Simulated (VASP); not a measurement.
Crystal: AgO.

```
CELL_PARAMETERS angstrom
3.10827 0.00000 0.00000
0.00000 3.10827 0.00000
0.00000 0.00000 3.10827
ATOMIC_POSITIONS crystal
Ag 0.00000 0.00000 0.00000
O 0.50000 0.50000 0.50000
```

The cell was built by a generator and needn't be a form met in nature.

| Property | Result |
| --- | --- |
| Program | VASP 6.6.1 |
| Task | relaxation of cell and atoms |
| Functional | PBE |
| Potentials or basis | VASP PAW PBE potentials, release 64 (Ag, O) |
| Cutoff | 600 eV |
| k mesh | 6 × 6 × 6 |
| Occupations | fermi-dirac, width 0.1 eV |
| Spin | no spin polarisation |

At the start: pressure -15.4 GPa; volume 15.02 Å³/atom.

Question: How do energy, volume and symmetry change on relaxing?

Answer: Over 3 steps the energy falls by 181.4 meV/atom and the volume is 12.05 Å³/atom (-19.7 %); space group Pm-3m (No. 221, to 0.05 Å).

Step by step:
```csv
step,energy change (eV),largest force (eV/Å),pressure (GPa),volume (Å³)
1,0.0000,0.0000,-15.40,30.03
2,-0.3627,0.0000,-0.42,24.19
3,-0.3629,0.0000,-0.09,24.11
```

Final structure:
```cif
data_structure
_symmetry_space_group_name_H-M 'P 1'
_symmetry_Int_Tables_number 1
_cell_length_a 2.8888
_cell_length_b 2.8888
_cell_length_c 2.8888
_cell_angle_alpha 90.000
_cell_angle_beta 90.000
_cell_angle_gamma 90.000
_cell_volume 24.11
loop_
_atom_site_label
_atom_site_type_symbol
_atom_site_fract_x
_atom_site_fract_y
_atom_site_fract_z
_atom_site_occupancy
Ag1 Ag 0.00000 0.00000 0.00000 1
O1 O 0.50000 0.50000 0.50000 1
```

Caveat: the volume moved by over 15 % at a fixed basis, so the end points are rough; an odd number of electrons without spin polarisation forces a metal; a magnetic or distorted state may lie lower.

Timing: the PBE cell relaxation behind this (2 atoms in its input) took 15 s (wall time) on one MPI rank of Intel Xeon Platinum 8559C (Emerald Rapids). Launch command: `mpirun -np 1 vasp_std > vasp.out`. The host was shared with other jobs, which can slow a run.
